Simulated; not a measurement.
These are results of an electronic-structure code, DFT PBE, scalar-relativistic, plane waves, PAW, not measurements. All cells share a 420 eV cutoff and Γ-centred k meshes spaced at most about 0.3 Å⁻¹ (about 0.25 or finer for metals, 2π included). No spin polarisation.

All energies are static (0 K, no zero-point motion).

Two relaxed structures of BiSbTe2S:

A.

```cif
data_structure
_symmetry_space_group_name_H-M 'P-6m2'
_symmetry_Int_Tables_number 187
_cell_length_a 4.6392
_cell_length_b 4.6392
_cell_length_c 11.4891
_cell_angle_alpha 90.000
_cell_angle_beta 90.000
_cell_angle_gamma 120.000
_cell_volume 214.14
loop_
_atom_site_label
_atom_site_type_symbol
_atom_site_symmetry_multiplicity
_atom_site_Wyckoff_symbol
_atom_site_fract_x
_atom_site_fract_y
_atom_site_fract_z
_atom_site_occupancy
Sb1 Sb 1 a 0.00000 0.00000 0.00000 1
Bi1 Bi 1 b 0.00000 0.00000 0.50000 1
Te1 Te 2 g 0.00000 0.00000 0.25837 1
S1 S 1 c 0.33333 0.66667 0.00000 1
```

B.

```cif
data_structure
_symmetry_space_group_name_H-M 'P4/mmm'
_symmetry_Int_Tables_number 123
_cell_length_a 5.8043
_cell_length_b 5.8043
_cell_length_c 4.8679
_cell_angle_alpha 90.000
_cell_angle_beta 90.000
_cell_angle_gamma 90.000
_cell_volume 164.00
loop_
_atom_site_label
_atom_site_type_symbol
_atom_site_symmetry_multiplicity
_atom_site_Wyckoff_symbol
_atom_site_fract_x
_atom_site_fract_y
_atom_site_fract_z
_atom_site_occupancy
Sb1 Sb 1 d 0.50000 0.50000 0.50000 1
Bi1 Bi 1 a 0.00000 0.00000 0.00000 1
Te1 Te 2 e 0.50000 0.00000 0.50000 1
S1 S 1 c 0.50000 0.50000 0.00000 1
```

**Question.** Which would you expect to be lower, and how large is the difference?

**Answer.** B is lower, by 67 meV/atom. A has space group P-6m2 (No. 187), 42.8 Å³/atom and no gap on its mesh; B has space group P4/mmm (No. 123), 32.8 Å³/atom and no gap. Counting S or Te atoms around Bi and Sb (for each partner element, those within 1.25 times its shortest distance or 1.15 times the sum of covalent radii, where it is the nearest in units of that sum or under 1.3; the shortest distance is added where it is long for a bond), A has Bi 2, Sb 5 and B has Bi 8 from 3.8 Å, Sb 6. The denser one is the lower, and pressure would at first widen the difference. Even the lower one lies +0.35 eV/atom against the reference forms of the elements (uncorrected), so neither is stable at this level. In A, around Sb lie 3 S at 2.68 Å and 2 Te at 2.97 Å; Bi is surrounded by 2 Te at 2.78 Å; around Te lie 1 Bi at 2.78 Å and 1 Sb at 2.97 Å; S is surrounded by 3 Sb at 2.68 Å. In B, Sb has 2 S at 2.43 Å and 4 Te at 2.90 Å; around Bi lie 8 Te at 3.79 Å and 4 S at 4.10 Å; around Te lie 2 Sb at 2.90 Å, 4 Bi at 3.79 Å and 4 S at 3.79 Å; S has 2 Sb at 2.43 Å, 8 Te at 3.79 Å and 4 Bi at 4.10 Å. Both come from invented guesses. The lowest form computed isn't among them: it has space group P3m1 (No. 156), 30.6 Å³/atom and lies 286 meV/atom below the best shown.

These runs have no spin–orbit coupling, which can matter for Bi, Sb and Te. The zero gap of P-6m2, P4/mmm may come from the functional, which often closes small gaps. Cells relaxed within their symmetry can be saddle points. Some types were kept out of the candidates beforehand, so the set may lack a known form.
